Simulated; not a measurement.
The cell below belongs to a search over invented structures; it isn't taken from experiment.

Input and command of a plane-wave DFT calculation:

```yaml
crystal:
  lattice:
    - [5.17339457, 0.0, 0.0]
    - [0.0, 8.04949239, 0.0]
    - [0.0, 0.0, 4.33616485]
  atoms:
    - { symbol: Sb, position: [0.96985325, 0.79190817, 0.0] }
    - { symbol: Sb, position: [0.03014675, 0.20809183, 0.0] }
    - { symbol: Sb, position: [0.53014675, 0.29190817, 0.0] }
    - { symbol: Sb, position: [0.46985325, 0.70809183, 0.0] }
    - { symbol: Os, position: [0.0, 0.5, 0.0] }
    - { symbol: Os, position: [0.5, 0.0, 0.0] }
basis:
  ecutwfc: 420
kpoints:
  mp_grid: { grid: [3, 2, 4] }
hamiltonian:
  xc: pbe
scf:
  occupations: { method: gaussian, width: 0.2 }
  lower_state_search: "off"
output:
  forces: true
  stress: true
  eigenvalues: true
relax:
  adjacent_minimum: "off"
  f_tol: 0.08
  max_steps: 16
  cell: { stress_tol: 0.8 }
```

```bash
dft run input.yaml --threads 1 --pin off --max-ram 2560MiB --backend cpu --events-out ev --progress --plain --runs-dir out
```

Processor: Arm Neoverse V2, 1 thread, on a host shared with other jobs.

Q: Estimate time, memory and problem size.

A: About 92 s, peak memory 0.46 GiB. It solves 56 bands at 12 k points (after reduction by symmetry) with about 2611 plane waves (on the last cell), in 69 SCF iterations over 11 ionic steps.
